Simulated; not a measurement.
The elements of this relaxed trial crystal are hidden behind letters.

```
lattice vectors (Å)
   2.9332    0.0000    0.0000
  -1.4666    2.5403    0.0000
   0.0000    0.0000   10.2167
fractional positions
X 0.3333 0.6667 0.6007
X 0.6667 0.3333 0.1007
X 0.3333 0.6667 0.8993
X 0.6667 0.3333 0.3993
Z 0.3333 0.6667 0.2500
Z 0.6667 0.3333 0.7500
```

Level of theory: DFT PBE, scalar-relativistic, plane waves, PAW. Plane waves to 420 eV, a 12×12×4 mesh through Γ for the 6-atom cell and 0.10 eV Gaussian smearing; no spin polarisation.

```
Space group                                : P6_3/mmc (No. 194)
Conventional cell                          : a = 2.933 Å, c = 10.217 Å
Volume per atom                            : 12.69 Å³
Density                                    : 16.74 g/cm³
Energy over the elements                   : −0.40 eV/atom
Gap on the 12×12×4 mesh of the 6-atom cell : 0 eV (a metal)
```

Energies are uncorrected and count from the elements' standard states at the same level.

Question: X is a d-block element of period 6 and Z is a p-block element of period 2. Which elements are they?

Answer: X = W, Z = O, so the formula is W2O, here in the anti-2H molybdenite type. Density times volume gives a mean mass of 16.74 × 12.69/1.6605 = 127.9 u per atom, and this set has 127.9 u. W has 3 O at 2.28 Å, 3 W at 2.66 Å and 7 W at 2.93–3.05 Å; O has 6 W at 2.28 Å. Other sets within the hints have nearly the same mass, so mass alone doesn't settle it; this one was computed.

These runs have no spin–orbit coupling, which can matter for W. The cell is a metal run without spin; a magnetic state may lie lower. A structure relaxed within its symmetry needn't be a true minimum. Another cell of the same search, in P3m1, lies 242 meV/atom lower, so this cell isn't the stable form at this level.

Wall time of the runs with 6 atoms in the input, where recorded: PBE single point, 6.2 s; PBE cell relaxation (3 runs), 22 s to 5 min each. They ran on one thread of Arm Neoverse V1. Launch command: `dft run input.yaml --threads 1 --pin off --max-ram 2560MiB --backend cpu --events-out ev --progress --plain --runs-dir out`. The times give a sense of scale, and aren't a controlled comparison. The hosts were shared, and the program was a development build.
